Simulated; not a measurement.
# HfS2, 3 atoms: phonons on a GPU

Aim: the vibrational frequencies of HfS2 in a cell of 3 atoms, and what it costs in time.

Program: development build. Level of theory: DFT, PBE, PAW, task phonons. These are calculated values, not measurements.

## (1) The structure to begin with

Symmetry: P-3m1, No. 164, trigonal system. The conventional cell has a = 3.651 Å, b = 3.651 Å, c = 16.000 Å, α = 90.00°, β = 90.00°, γ = 120.00°. Hf (site symmetry -3m) has 6 S at 2.56 Å as nearest neighbours. S (site symmetry 3m) is surrounded by 3 Hf at 2.56 Å.

Coordinates:

```
CELL_PARAMETERS angstrom
3.65143 0.00000 0.00000
-1.82571 3.16223 0.00000
0.00000 0.00000 16.00000
ATOMIC_POSITIONS crystal
Hf 0.00000 0.00000 0.50000
S 0.33333 0.66667 0.59041
S 0.66667 0.33333 0.40959
```

## (2) The run

input.yaml reads:

```yaml
crystal:
  lattice:
    - [3.651425887041, 0.0, -2.449863174518e-82]
    - [-1.82571294352, 3.162227578213, -2.839812765096e-83]
    - [-1.076862933854e-81, -7.658648334774e-82, 16.0]
  atoms:
    - { symbol: Hf, position: [9.516787367207e-36, 5.430701693931e-35, 0.5] }
    - { symbol: S, position: [0.3333333333333, 0.6666666666667, 0.5904061716897] }
    - { symbol: S, position: [0.6666666666667, 0.3333333333333, 0.4095938283103] }
kpoints:
  mp_grid: { grid: [12, 12, 1], shift: [0, 0, 0] }
hamiltonian:
  xc: pbe
  dispersion: none
  pseudopotentials: { kind: paw }
magnetization:
  spin_polarized: false
scf:
  occupations: { method: fixed }
phonons:
  method: dfpt
  qmesh: [3, 3, 1]
  qpath: { path: [[0, 0, 0], [0.5, 0, 0]], npoints: 24 }
```

The run is started by

```sh
$ dft run input.yaml --threads 16 --backend cuda --devices 1 --events-out ev
```

Output is read from the event file ev (JSON lines; wall_s counts from the launch). This is an excerpt: events on set-up of hardware, phases and memory, routine notices, empty fields, the tables of k points, levels and occupations and some bookkeeping fields are left out, and numbers are rounded. The stream was stored slimmed: long arrays are kept only as their count, sum of squares and largest size, and of events that repeat many times not all were kept.

ev (excerpt; [...] marks lines left out):

```text
{"event":"step_started","wall_s":0.001,"data":{"kind":"phonons"}}
{"event":"scf_started","wall_s":0.199,"data":{"index":0,"role":"production"}}
{"event":"scf_iter","wall_s":0.325,"data":{"iter":1,"output_side_evaluated":false,"harris_foulkes_ev":-17531.977025,"e_count_term_ev":0.0,"delta":0.03245,"dr2_ev":3.208182,"dr2_onsite_ev":0.06305,"dr2_onsite_gated":true,"ethr_ev":0.0031,"mixer_reset":false}}
[...]
{"event":"nscf","wall_s":1.081,"data":{"n_k":19,"n_bands":23,"n_guard_bands":0,"n_alloc":1,"k_batch":19}}
{"event":"nscf","wall_s":1.776,"data":{"n_k":38,"n_bands":0,"n_guard_bands":0,"n_alloc":2,"k_batch":19}}
{"event":"phonons/perturbation","wall_s":2.967,"data":{"perturbation":1,"n_perturbations":4,"site":0,"alpha":0,"n_pairs":19}}
{"event":"phonons/perturbation","wall_s":2.967,"data":{"perturbation":2,"n_perturbations":4,"site":0,"alpha":2,"n_pairs":19}}
{"event":"phonons/perturbation","wall_s":2.967,"data":{"perturbation":3,"n_perturbations":4,"site":1,"alpha":0,"n_pairs":19}}
{"event":"phonons/perturbation","wall_s":2.967,"data":{"perturbation":4,"n_perturbations":4,"site":1,"alpha":2,"n_pairs":19}}
[...]
{"event":"phonons/qpoint","wall_s":3.616,"data":{"list":"mesh","iq":2,"n_q":3,"q_frac":[0.0,0.333333,0.0],"n_pairs":78}}
{"event":"nscf","wall_s":3.641,"data":{"n_k":156,"n_bands":0,"n_guard_bands":0,"n_alloc":5,"k_batch":32}}
{"event":"phonons/perturbation","wall_s":4.286,"data":{"perturbation":1,"n_perturbations":6,"site":0,"alpha":0,"n_pairs":78}}
{"event":"phonons/perturbation","wall_s":4.286,"data":{"perturbation":2,"n_perturbations":6,"site":0,"alpha":1,"n_pairs":78}}
{"event":"phonons/perturbation","wall_s":4.286,"data":{"perturbation":3,"n_perturbations":6,"site":0,"alpha":2,"n_pairs":78}}
{"event":"phonons/perturbation","wall_s":4.286,"data":{"perturbation":4,"n_perturbations":6,"site":1,"alpha":0,"n_pairs":78}}
{"event":"phonons/perturbation","wall_s":4.286,"data":{"perturbation":5,"n_perturbations":6,"site":1,"alpha":1,"n_pairs":78}}
{"event":"phonons/perturbation","wall_s":4.286,"data":{"perturbation":6,"n_perturbations":6,"site":1,"alpha":2,"n_pairs":78}}
[...]
{"event":"phonons/qpoint","wall_s":5.003,"data":{"list":"mesh","iq":3,"n_q":3,"q_frac":[0.333333,0.333333,0.0],"n_pairs":78}}
{"event":"nscf","wall_s":5.009,"data":{"n_k":62,"n_bands":0,"n_guard_bands":0,"n_alloc":2,"k_batch":31}}
{"event":"phonons/perturbation","wall_s":5.962,"data":{"perturbation":1,"n_perturbations":4,"site":0,"alpha":0,"n_pairs":31}}
{"event":"phonons/perturbation","wall_s":5.962,"data":{"perturbation":2,"n_perturbations":4,"site":0,"alpha":2,"n_pairs":31}}
{"event":"phonons/perturbation","wall_s":5.962,"data":{"perturbation":3,"n_perturbations":4,"site":1,"alpha":0,"n_pairs":31}}
{"event":"phonons/perturbation","wall_s":5.962,"data":{"perturbation":4,"n_perturbations":4,"site":1,"alpha":2,"n_pairs":31}}
[...]
{"event":"finished","wall_s":6.579,"data":{"n_iterations":11,"converged":true,"free_energy_ev":-17531.048695,"memory":{"peak_rss_gib":2.899719}}}
{"event":"device_alloc_peak","wall_s":6.617,"data":{"alloc_peak_gib":[2.416716]}}
{"event":"step_finished","wall_s":6.617,"data":{"kind":"phonons"}}
```

Run time: 7.1 s. Hardware: 1 × NVIDIA GB300 with 16 threads of Arm Neoverse V2 (Grace), shared host; peak host memory 2.9 GiB. Peak allocation on the GPU: 2.4 GiB.

## (3) What the events give

Residual in the first SCF:

pass, log10 dr2 and a bar:
```
        1        0.5 ##############################
        2       -0.5 ############################
        3       -1.2 ##########################
        4       -2.1 #######################
        5       -3.5 ####################
        6       -4.5 #################
        7       -5.6 ###############
        8       -6.9 ###########
        9       -8.9 ######
       10      -10.4 ###
       11      -11.4
```

Where the time went, from the events:

```tsv
stage	seconds	share (%)
start-up	0.2	3
first SCF	0.85	13
all after it	5.6	84
```

Frequencies in cm⁻¹ (negative: imaginary), by wave vector in fractions of the reciprocal vectors:

- q = (0.000, 0.000, 0.000): 0, 0, 0, 142, 142, 250, 250, 311, 314
- q = (0.000, 0.333, 0.000): 48, 69, 128, 190, 241, 241, 280, 296, 317
- q = (0.333, 0.333, 0.000): 49, 130, 130, 235, 244, 244, 286, 286, 313

## (4) Results

| quantity | value |
| --- | --- |
| time per pass of the first SCF | 0.077 s |
| electrons solved for (cell of the last SCF) | 38 |
| SCF passes in all | 11 |
| highest frequency | 317 cm⁻¹ |
| imaginary modes (beyond 5i cm⁻¹) | 0 |
| wall time | 7.1 s (1 × NVIDIA GB300 with 16 threads of Arm Neoverse V2 (Grace), shared host) |

The largest share of the engine's clock (84 %) was the work after the first SCF. No mode at the 3 wave vectors listed is imaginary; the highest lies at 317 cm⁻¹.
